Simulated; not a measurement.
Trial structure of Zr2F3, not yet relaxed:

```yaml
crystal:
  lattice:
    - [3.13772, 0.00000, 0.00000]
    - [0.00000, 3.13772, 0.00000]
    - [0.00000, 0.00000, 6.41369]
  atoms:
    - { symbol: Zr, position: [0.50000, 0.00000, 0.26216] }
    - { symbol: Zr, position: [0.00000, 0.50000, 0.73784] }
    - { symbol: F, position: [0.00000, 0.50000, 0.36525] }
    - { symbol: F, position: [0.50000, 0.00000, 0.63475] }
    - { symbol: F, position: [0.50000, 0.50000, 0.00000] }
```

The calculation used an electronic-structure code, DFT PBE, scalar-relativistic, plane waves, PAW. Plane waves to 420 eV, a k mesh through Γ of 6×6×4 on the computed 5-atom cell and Gaussian smearing (0.10 eV); no spin polarisation.

Formation energies are uncorrected and refer to the elements' standard structures at the same level (F₂ as a molecule).

Question: How far from equilibrium is it?

Answer: The pressure is 16.1 GPa (the mean over three directions, positive in compression), the largest force is 1.85 eV/Å, and the energy is −1.72 eV/atom against the elements. The shortest distance is 2.30 Å.

Question: How much does it gain on relaxing, and where does it end?

Answer: Relaxing gains about 0.27 eV/atom (the start's value is from the coarse mesh, so the gain is rough) in 17 ionic steps and ends at −1.99 eV/atom on the finer mesh. The symmetry stays P-4m2 (No. 115). The volume per atom grows by 9.5 %, from 12.6 to 13.8 Å³. The shortest distance stays 2.30 Å (Zr–F). Conventional cell: a = 3.156 Å, c = 6.940 Å. Around Zr lie 3 F at 2.30–2.34 Å, 4 F at 2.55 Å and 4 Zr at 3.16 Å; F on a site of symmetry 2mm has 1 Zr at 2.34 Å, 4 F at 2.49 Å and 4 Zr at 2.55 Å; F on a site of symmetry -4m2 has 4 Zr at 2.30 Å.

The last run used a 12×12×6 mesh (in the run's order of axes) for its 5-atom cell and Gaussian smearing of 0.10 eV. An odd number of electrons in the primitive cell allows no gap without spin; a larger cell or a magnetic state could open one. The cell is a metal run without spin, though a test with spin on the coarse mesh kept 1.0 μB a cell, so a magnetic state probably lies lower. The relaxation can't lower the symmetry of the start. A structure relaxed within its symmetry needn't be a true minimum. Another cell of Zr2F3 relaxed alike, in P-3m1, lies 254 meV/atom lower, so this cell isn't the stable form at this level.

Wall time of the runs with 5 atoms in the input, where recorded: PBE single point (2 runs), 8.2 to 47 s each; PBE cell relaxation (3 runs), 2 to 4.3 min each. They ran on one thread of Intel Xeon at 2.5 GHz (Skylake/Cascade Lake). Launch command: `dft run input.yaml --threads 1 --pin off --max-ram 2560MiB --backend cpu --events-out ev --progress --plain --runs-dir out`. Each time covers all that its run computed. The hosts were shared, and the program was a development build.
